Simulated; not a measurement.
# Bi started on a Ti site and an O vacancy, 6.84 Å apart on the ideal sites in rutile TiO2, 71 atoms, charge +1

All numbers come from an electronic-structure code (PAW, plane waves, no spin–orbit coupling) at the single k point (¼, ¼, ¼) without its symmetry partners. The atoms were relaxed with PBEsol in a fixed cell; other functionals are single points on those atoms unless said otherwise. The valence top and gap of the host come from its small cell on a dense mesh, with the band extrema sought between the mesh points, lined up by the mean potential, PBEsol gap 1.87 eV, HSE06 gap 3.40 eV. The charge correction uses an assumed dielectric constant of 100.

Cell: a = 9.183 Å, b = 9.183 Å, c = 8.817 Å, α = 90.00°, β = 90.00°, γ = 90.00°.

Nearest atoms after relaxation, from the placed atom (for vacancies from the middle of the vacant sites): O at 2.21 Å, O at 2.21 Å, O at 2.21 Å, O at 2.21 Å, O at 2.28 Å, O at 2.28 Å, Ti at 3.00 Å, Ti at 3.00 Å.

Chemical potentials μ are those of reference phases of the elements at zero temperature by the same functional (the usual solids, diamond for C, grey Sn, and the molecules H2, N2, O2, F2, Cl2, Br2 and S8).

| functional | E(defect) − E(host) − Σ nμ + q·E_VBM (eV) | monopole (eV) | alignment (eV) | formation energy at E_F = VBM (eV) | moment (μB) | wall time, shared host |
| --- | --- | --- | --- | --- | --- | --- |
| PBEsol | 8.77 | 0.02 | 0.07 | 8.86 | 0 (no spin) | 42 s on NVIDIA H100 (relaxation) |
| HSE06 | 8.72 | 0.02 | 0.06 | 8.80 | 0 (no spin) | 51 s on NVIDIA H100 |

HSE06 one-electron levels near the gap (the ten most localised at most), from the host's valence top, not corrected for the charge's images:

```csv
level (eV),spin,filling,atoms sharing it,element of the atom with most weight
-0.19,both,2.00,43.9,spread
0.99,both,2.00,10.5,Bi
```

All elements are taken at their own reference at once; growth conditions shift these energies, within the limits that competing phases set.

One k point and a cell of this size can leave errors of several tenths of an eV in such numbers.
